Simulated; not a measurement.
## Equation of state of vanadium, fcc

These are results of DFT, PBEsol, plane waves (420 eV) with PAW, scalar-relativistic, not measurements. (PAW data from PBE, frozen cores regenerated.)

The cell is scaled uniformly from the relaxed one, with fractional coordinates and shape fixed. Energies are extrapolated to zero smearing, pressures are those at the given smearing. Magnetic state: spin not included.

```csv
V (Å³/atom),E − E₀ (meV/atom),P (GPa)
11.801,135.4,30.57
12.338,55.2,18.36
12.874,12.3,8.28
13.411,0.0,-0.05
13.947,13.1,-6.92
14.484,47.2,-12.57
15.020,98.5,-17.22
```

(1) Fit a third-order Birch-Murnaghan equation.

Results:

(1) V₀ = 13.38 Å³/atom, B₀ = 190 GPa, B₀′ = 3.8.

Cost: 7 timed runs behind this (PBEsol equation of state) took 0.71 to 1 s of wall time each (median 0.73 s), on 2 threads of Arm Neoverse V2. The hosts were shared with other jobs. The program was a development build.
